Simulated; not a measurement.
Method: DFT PBE, scalar-relativistic, plane waves, PAW. All cells share a 420 eV cutoff and Γ-centred k meshes spaced about 0.3 Å⁻¹ or finer (0.25 for metals, 2π included). No spin polarisation.

Temperature and zero-point effects are left out.

Compare these two cells of Mg2BeS5, each relaxed at this level.

A. Space group Fmm2 (No. 42), orthorhombic, a = 4.995 Å, b = 22.186 Å, c = 5.063 Å. Mg has 5 S at 2.52–2.56 Å; Be is surrounded by 1 S at 2.06 Å, 2 S at 2.25 Å and 2 S at 2.54 Å; S on a site of symmetry mm2 has 1 Be at 2.06 Å, 2 Mg at 2.52 Å and 2 Be at 2.54 Å; S on a site of symmetry m has 1 Be at 2.25 Å and 4 Mg at 2.52–2.56 Å; S on a site of symmetry 2 has 4 S at 2.50–2.53 Å.

B. Space group Cmcm (No. 63), orthorhombic, a = 4.876 Å, b = 14.962 Å, c = 11.725 Å. Mg has 5 S at 2.39–2.64 Å; Be is surrounded by 2 S at 2.06 Å and 2 S at 2.62 Å; S on a site of symmetry m is surrounded by 1 S at 1.94 Å and 1 Mg at 2.64 Å; around S on a second site of symmetry m lie 1 Be at 2.06 Å and 3 Mg at 2.48–2.54 Å; S on a site of symmetry m2m is surrounded by 2 Mg at 2.39 Å and 2 Be at 2.62 Å.

Question: Which is lower in energy, and by how much?

Answer: A is lower, by 33 meV/atom. A has space group Fmm2 (No. 42), 17.5 Å³/atom and no gap on its mesh; B has space group Cmcm (No. 63), 26.7 Å³/atom and no gap. Counting S atoms around Be and Mg (those within 1.25 times the shortest such distance or 1.15 times the sum of covalent radii; a plus sign parts nearer from farther groups), A has Mg 5, Be 1+2+2 and B has Mg 5, Be 2. B holds S–S pairs (shortest 1.94 Å); in A the shortest S–S distance is 2.50 Å, near bonding range too. Both come from trial cells of a structure search, whose lowest cell (P1, 18.6 Å³/atom) lies 112 meV/atom below the lower of the two.

No dispersion correction is applied, so the spacing and binding between layers, chains or molecules are poorly described (Fmm2, Cmcm), and this can change margins and order among such cells. With atoms moved at random, A (by 112 meV/atom) fell into a lower structure. B had no clear such test and can be a saddle point. Some types were kept out of the candidates beforehand, so the set may lack a known form.

The two cells differ mainly in how they hold the sulfur that the cations cannot reduce. In both, the sulfur atoms without close S neighbours, counted as sulfide, already balance the Mg and Be charge, so the remaining sulfur is formally neutral. In B it forms pairs at 1.94 Å, shorter than a disulfide single bond and close to molecular S₂, whose half-filled π* level fits the missing gap. In A it forms a net with four contacts per atom at 2.50–2.53 Å, too long for ordinary single bonds and suggesting delocalised, electron-poor p bonding. Such a net is prone to a Peierls-type distortion into short and long contacts, which probably contributes to the energy A gains once its symmetry is broken. A's small advantage probably reflects this extended bonding and denser ionic packing, against nearly free S₂ units in B. Because molecular S₂ has a triplet ground state, allowing spin moments could lower B selectively, so the order of the two is not secure.

Time and hardware: 3 of the runs behind this (PBE cell relaxation; inputs of 8 to 16 atoms) needed 2.5 to 5.5 min of wall time each, on one thread of Intel Xeon 6975P-C (Granite Rapids). Launch command: `dft run input.yaml --threads 1 --pin off --max-ram 2560MiB --backend cpu --events-out ev --progress --plain --runs-dir out`. The hosts were shared with other jobs. The program was a development build.
